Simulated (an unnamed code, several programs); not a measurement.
ZnCdSe2 as one 4-atom ordering (P3m1) on the wurtzite lattice, relaxed with PBE in the unnamed code (plane waves, PAW): the symmetry is P3m1 (No. 156, trigonal); conventional cell a = 4.205 Å, c = 6.946 Å, 26.59 Å³ an atom. Zn is surrounded by 4 Se at 2.48–2.54 Å; Cd is surrounded by 4 Se at 2.64–2.67 Å; Se is surrounded by 1 Zn at 2.48 Å and 3 Cd at 2.64 Å; Se is surrounded by 3 Zn at 2.54 Å and 1 Cd at 2.67 Å. The cell was then scaled with its shape and fractional coordinates held, which makes it stiffer than a relaxed compression. The cell comes from a prototype generator: it can be a known phase or a hypothetical one. Spin polarisation is off.

```csv
V (Å³/atom),E (meV/atom)
24.990,16.66
25.788,3.92
26.586,0.00
28.181,13.40
```

**Question.** Pass a cubic E = c₀ + c₁u + c₂u² + c₃u³, with u = V − 26.386 Å³, through these points.

**Answer.** c₀ = 0.23, c₁ = -2.342, c₂ = 6.160, c₃ = -0.4267 (meV and Å³).

**Question.** Where is the minimum, and what bulk modulus follows?

**Answer.** dE/du = 0 at u = +0.194, so V₀ = 26.58 Å³. B = V₀ d²E/dV² = 26.58 × (2c₂ + 6c₃u) = 26.58 × 11.823 = 314 meV/Å³, and 1 meV/Å³ is 0.16022 GPa: 50 GPa. A third-order Birch-Murnaghan fit to all five points gives 26.58 Å³ and 50 GPa.

**Question.** Predict the energy and the pressure at the withheld volume, 27.383 Å³.

**Answer.** With u = +0.997: E ≈ 3.60 meV and P = −dE/dV ≈ -1.39 GPa. The run gives 3.54 meV and, from its stress, -1.38 GPa.

Cost: 5 of the runs behind this (PBE single point; inputs of 4 atoms) took 4.2 to 4.8 s of wall time each (median 4.5 s), on 2 threads of Arm Neoverse V2. Launch command: `dft run input.yaml --threads 2 --pin off --max-ram 2764MiB --backend cpu --events-out ev --progress --plain --runs-dir out`. The hosts were shared, so the times are rough. The unnamed code was a development build.
